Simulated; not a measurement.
**Structures of Co$_{3}$C: which is lowest?**

Plane-wave DFT with scalar-relativistic PAW potentials, cutoff 420 eV, Γ-centred meshes chosen by cell and gap, Gaussian smearing with energies taken to zero width. Every cell was relaxed (cell and atoms) in a run of its own, within the symmetry of its start. Functional: PBE.

Relaxed structures (starts from databases or built by putting these elements on another compound's sites):
A. Pm-3m, 4 atoms in the computed cell, a = 3.322 Å; sites (symmetry × multiplicity) Co 4/mm.m × 3, C m-3m × 1; start: built
B. Fm-3m, 4 atoms in the computed cell, a = 5.337 Å; sites (symmetry × multiplicity) Co -43m × 8 + m-3m × 4, C m-3m × 4; start: built
C. P6/mmm, 4 atoms in the computed cell, a = 3.760 Å, c = 3.616 Å; sites (symmetry × multiplicity) Co -6m2 × 2 + 6/mmm × 1, C 6/mmm × 1; start: built

Rank them by energy. Could pressure change the order?

```tsv
structure	group	E − E(lowest) (meV/atom)	V (Å³/atom)	gap on mesh (eV)
C	P6/mmm	0.0	11.07	0.00
B	Fm-3m	241	9.50	0.00
A	Pm-3m	253	9.16	0.00
```

C is lowest, 241 meV/atom under B. A is denser by 1.91 Å³/atom, so pressure favours it: ΔE/ΔV, with ΔE in eV and 1 eV/Å³ = 160.2 GPa, gives about 21 GPa for equal enthalpy if both cells were rigid; at such pressures compression changes ΔV much, so this is a scale only. Other structures may lie lower than all of these, and vibrations aren't counted.

Magnetic cells started from one order each; another order can shift an energy by tens of meV per atom.

Cost: 3 timed runs behind this (PBE cell relaxation; inputs of 4 atoms) took 2.4 to 5 min of wall time each, on one thread of Arm Neoverse V1 or Intel Xeon Platinum 8259CL (Skylake/Cascade Lake). Launch command: `dft run input.yaml --threads 1 --pin off --max-ram 2560MiB --backend cpu --events-out ev --progress --plain --runs-dir out`. The hosts were shared with other jobs. The program was a development build.
